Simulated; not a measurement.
## VInO₄: Coordination and 17O quadrupole coupling

Cell: an entry of the Crystallography Open Database (COD), ions relaxed with PBE at fixed cell.

```cif
data_VInO4
_symmetry_space_group_name_H-M 'Cmcm'
_symmetry_Int_Tables_number 63
_cell_length_a 5.7650
_cell_length_b 8.5420
_cell_length_c 6.5920
_cell_angle_alpha 90.000
_cell_angle_beta 90.000
_cell_angle_gamma 90.000
loop_
_atom_site_label
_atom_site_type_symbol
_atom_site_symmetry_multiplicity
_atom_site_Wyckoff_symbol
_atom_site_fract_x
_atom_site_fract_y
_atom_site_fract_z
V V 4 c 0.5000 0.8612 0.2500
In In 4 a 0.0000 0.0000 0.0000
O5 O 8 f 0.5000 0.7502 0.0423
O9 O 8 g 0.7553 0.9784 0.2500
```

One atom of each set is listed; the run and its k-mesh use a cell of 12 atoms with edges of 5.15, 5.15, 6.59 Å.

All values are calculated (DFT, r2SCAN, plane waves and PAW, scalar-relativistic, 500 eV cutoff, Γ-centred 5×5×4 k-points, Fermi–Dirac smearing 0.02 eV), not measured.

Q(17O) = -25.58 mb.

Task: Order the O environments from the weakest to the strongest quadrupole coupling.
A. O5: 1 V at 1.67 Å, 1 In at 2.15 Å, angle 132°
B. O9: 1 V at 1.78 Å, 2 In at 2.18 Å

Result: A (1.90 MHz, η = 0.12), B (3.12 MHz, η = 0.37).

At O5 V_zz runs parallel to the line that joins its two neighbours (within 7°). At O9 V_zz stands upright on the plane through its three neighbours (within 1°). Like point charges on the first shell alone (each adding as 1/d³) would put O5 above O9: the covalent part of each bond and the atoms beyond the first shell count as well.

The largest force is 0.3 eV/Å, so the atoms aren't at the calculated equilibrium and relaxing them would move these values. Without spin–orbit coupling (the program notes it for In) the gradients can shift by some per cent, and by up to a factor of two, as the program warns.

Timing: the run behind this (12 atoms in its input) needed 46 s (wall time) on one thread of Intel Xeon Platinum 8259CL (Skylake/Cascade Lake). Command: `dft run input.yaml --threads 1 --pin off --max-ram 2560MiB --backend cpu --events-out ev --progress --plain --runs-dir out`. The host was shared, and the program was a development build.
